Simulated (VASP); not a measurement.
Input of a VASP 6.6.1 run:

INCAR

```
SYSTEM = SO2
PREC = Accurate ; ENCUT = 520
EDIFF = 1E-7 ; ISMEAR = -1
SIGMA = 0.02 ; LREAL = Auto
LASPH = .True. ; NELM = 100
ALGO = Normal ; ISIF = 2
LWAVE = .False. ; LCHARG = .True.
GGA = PE ; IVDW = 12
LELF = .True. ; LVHAR = .True.
NBANDS = 90
```

KPOINTS

```
regular mesh
0
Gamma
  1 1 1
  0 0 0
```

POSCAR

```
SO2
1.0
    8.3966730000      0.0000000000      0.0000000000
    0.0000000000      8.3966730000      0.0000000000
    0.0000000000      0.0000000000      8.3966730000
S O
8 16
Direct
    0.8087965317      0.7017303163      0.6887847127
    0.1769153092      0.5954739455      0.9652632656
    0.6924885606      0.8620438119      0.2055576060
    0.0102778803      0.1873241938      0.3867603276
    0.5790031361      0.1630764947      0.7595508364
    0.2122150047      0.8219326869      0.4812144048
    0.0866771875      0.1049939661      0.9228774301
    0.5121552310      0.4120679703      0.3545094587
    0.8696777879      0.5556605575      0.7692689712
    0.6840328306      0.6880701440      0.5577208973
    0.1506668177      0.7670776271      0.9893561414
    0.2699045205      0.5193366468      0.8349735663
    0.6867720108      1.0298126413      0.1583841600
    0.8192173257      0.7603964094      0.1580387851
   -0.0296307835      0.0303096238      0.4472723899
   -0.1152599369      0.3012502690      0.3588445090
    0.5113096580      0.0068003125      0.7223098958
    0.7480343703      0.1873003748      0.7741994954
    0.3241760159      0.8711545632      0.3598091768
    0.1262047480      0.6757676523      0.4477130406
    0.1660657739      0.1391265326      1.0690067364
    0.1372686539      0.1981380006      0.7855492288
    0.4209048036      0.3421116911      0.4878598940
    0.4223220316      0.5021155403      0.2363555184
```

Potentials or basis: VASP PAW PBE potentials, release 64 (S, O).

Launch:

```sh
$ cat potpaw_PBE.64/S/POTCAR potpaw_PBE.64/O/POTCAR > POTCAR
$ mpirun -np 1 vasp_gam > vasp.out
```

Problem. Predict the band gap on the k mesh.

Solution. 2.45 eV, direct.

Problem. What does it give for the largest force?

Solution. 3.215 eV/Å.

Problem. Predict the pressure.

Solution. -1.4 GPa.

Problem. What does it give for the dispersion energy per atom?

Solution. -0.072 eV.

Forces on the atoms (eV/Å):
```
S   -1.326 -1.543 -1.371
S    0.232 -0.962 -0.239
S   -1.798  1.275  0.780
S    0.692  0.469  0.018
S   -1.456 -0.057  0.035
S    0.279 -0.459 -0.132
S   -0.571  0.044 -1.759
S   -0.963 -0.280  0.718
O   -0.914  1.587 -1.079
O    2.214 -0.072  2.330
O    0.722 -0.805 -0.946
O   -0.795  1.844  1.204
O    0.383 -0.656 -0.090
O    1.291 -0.615 -0.704
O   -0.509 -0.189 -0.006
O   -0.259 -0.099  0.068
O    0.730  0.424  0.159
O    0.648 -0.403 -0.097
O    0.180  0.334 -0.020
O   -0.312  0.001  0.278
O    0.667  0.309  1.603
O   -0.155 -0.409  0.069
O    0.745  0.444 -1.005
O    0.275 -0.182  0.186
```

Expect the measured gap to be larger: semilocal functionals such as PBE lack the derivative discontinuity.

The PBE+D3(BJ) single point behind this (24 atoms in its input) took 1.8 min of wall time on one MPI rank of Intel Xeon Platinum 8259CL (Skylake/Cascade Lake). The host was shared with other jobs, which can slow a run.
